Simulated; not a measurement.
Method: DFT PBE, scalar-relativistic, plane waves, PAW. Each cell gets a short relaxation within its symmetry: 420 eV, a coarse mesh through Γ, smearing of 0.2 eV, at most 16 steps to 0.08 eV/Å and 0.8 GPa. No spin polarisation. Energies are free energies per atom, good to about 0.1 eV/atom between metallic cells, end volumes are rough, and groups of ends are read at 0.1 Å.

Two trial cells of CaLu2Pd3C3, not yet relaxed:

Cell 1.

```yaml
crystal:
  lattice:
    - [6.76857, 0.00000, 0.00000]
    - [-3.38428, 5.86175, 0.00000]
    - [0.00000, 0.00000, 4.04910]
  atoms:
    - { symbol: Ca, position: [0.00000, 0.00000, 0.00000] }
    - { symbol: Lu, position: [0.33333, 0.66667, 0.50000] }
    - { symbol: Lu, position: [0.66667, 0.33333, 0.50000] }
    - { symbol: Pd, position: [0.22680, 0.00000, 0.50000] }
    - { symbol: Pd, position: [0.77320, 0.77320, 0.50000] }
    - { symbol: Pd, position: [0.00000, 0.22680, 0.50000] }
    - { symbol: C, position: [0.59630, 0.00000, 0.00000] }
    - { symbol: C, position: [0.40370, 0.40370, 0.00000] }
    - { symbol: C, position: [0.00000, 0.59630, 0.00000] }
```

Cell 2.

```yaml
crystal:
  lattice:
    - [6.76857, 0.00000, 0.00000]
    - [-3.38428, 5.86175, 0.00000]
    - [0.00000, 0.00000, 4.04910]
  atoms:
    - { symbol: Ca, position: [0.00000, 0.00000, 0.00000] }
    - { symbol: Lu, position: [0.33333, 0.66667, 0.50000] }
    - { symbol: Lu, position: [0.66667, 0.33333, 0.50000] }
    - { symbol: Pd, position: [0.59630, 0.00000, 0.00000] }
    - { symbol: Pd, position: [0.40370, 0.40370, 0.00000] }
    - { symbol: Pd, position: [0.00000, 0.59630, 0.00000] }
    - { symbol: C, position: [0.22680, 0.00000, 0.50000] }
    - { symbol: C, position: [0.77320, 0.77320, 0.50000] }
    - { symbol: C, position: [0.00000, 0.22680, 0.50000] }
```

Problem. Compare their energies before and after the relaxation.

Solution. As given, cell 2 is lower by 0.28 eV/atom. Relaxed, cell 2 is lower by 0.69 eV/atom, so the order holds. Cell 1 goes from P-62m at 17.9 Å³/atom to P-62m at 19.2 Å³/atom and gains 0.63 eV/atom. Cell 2 goes from P-62m at 17.9 Å³/atom to P-62m at 15.4 Å³/atom and gains 1.04 eV/atom. The closest pair in cell 1 goes from Ca–Pd at 2.54 Å to Pd–C at 2.03 Å. The closest pair in cell 2 goes from Ca–C at 2.54 Å to C–C at 1.49 Å. At the end: counting C atoms around Ca, Lu and Pd (those within 1.25 times the shortest such distance or 1.15 times the sum of covalent radii; a plus sign parts nearer from farther groups; the shortest distance is added where it is long for a bond), cell 1 has Ca 3+3 from 3.5 Å, Lu 6, Pd 2 and cell 2 has Ca 6, Lu 3, Pd 2+4 from 3.2 Å. Cell 2 holds C–C units of three or more atoms (shortest 1.49 Å); in cell 1 the shortest C–C distance is 3.28 Å.

Time and hardware: of two of the runs behind this (PBE cell relaxation; inputs of 9 atoms), the shorter took 7.1 min of wall time and the longer 8.4 min, on one thread of Intel Xeon at 2.5 GHz (Skylake/Cascade Lake). Launch command: `dft run input.yaml --threads 1 --pin off --max-ram 2560MiB --backend cpu --events-out ev --progress --plain --runs-dir out`. The hosts were shared, so the times are rough. The program was a development build.
